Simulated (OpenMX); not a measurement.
Crystal: BPt.

```xyz
2
Lattice="-1.6113 1.6113 2.2516 1.6113 -1.6113 2.2516 1.6113 1.6113 -2.2516" Properties=species:S:1:pos:R:3 pbc="T T T"
B     0.0000    0.0000    2.2516
Pt    0.0000    0.0000    0.0000
```

The cell was built by a generator and needn't be a form met in nature.

Base run:

```yaml
Program: OpenMX 3.8.5
Functional: PBE
Potentials_or_basis: OpenMX 2013 PBE set, B7.0-s2p2d1, Pt7.0-s3p2d2f1, grid cutoff 400 Ry
k_mesh: 9 × 9 × 9
Occupations: fermi-dirac, width 0.05 eV
Spin: no spin polarisation
```

Its results: pressure 0.1 GPa.

Q: The run is repeated on the same cell with these changes: potentials or basis from OpenMX 2013 PBE set, B7.0-s2p2d1, Pt7.0-s3p2d2f1, grid cutoff 400 Ry to OpenMX 2013 PBE set, B7.0-s2p2, Pt7.0-s3p2d2, grid cutoff 400 Ry. What comes out?

A: Pressure 4.5 GPa.

Caveats: the basis of atomic orbitals isn't converged, which shifts pressures, moduli and gaps.

Of two timed runs behind this (PBE band structure; inputs of 2 atoms), the shorter took 2.9 min of wall time and the longer 6.6 min, on one thread of Intel Xeon Platinum 8488C (Sapphire Rapids). Launch command: `openmx BPt.dat -nt 1 > BPt.std`. The hosts were shared with other jobs.
